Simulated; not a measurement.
CsSe: from a trial structure to a relaxed crystal

Computed with an electronic-structure code, DFT PBE, scalar-relativistic, plane waves, PAW. Cutoff 420 eV, Γ-centred k mesh, Gaussian smearing, no spin polarisation in the final step.

A relaxed cell is given with its space group left out.

```
Cs Se
1.0
     0.00000    3.67394    3.67394
     3.67394    0.00000    3.67394
     3.67394    3.67394    0.00000
Cs Se
1 1
Direct
  0.00000 0.00000 0.00000
  0.50000 0.50000 0.50000
```

Energies over the elements count from the elements' standard structures at the same level, with no empirical corrections.

(1) What space group does it have?

(2) What is its formation energy per atom?

(3) Is it a metal?

Answers

(1) Fm-3m (No. 225). Conventional cell: a = 7.348 Å. Around Cs lie 6 Se at 3.67 Å; Se is coordinated by 6 Cs at 3.67 Å.

(2) -0.43 eV/atom.

(3) Yes, bands cross the Fermi level on the 14×14×14 mesh.

The final run used a 14×14×14 mesh on its 2-atom cell and 0.10 eV smearing. For metals, differences of a few meV/atom aren't resolved. The cell came from a trial start, so CsSe may not exist in this structure.

Cost: 3 runs of about 0.97 core-minutes in all, on Arm Neoverse V1 (shared hosts).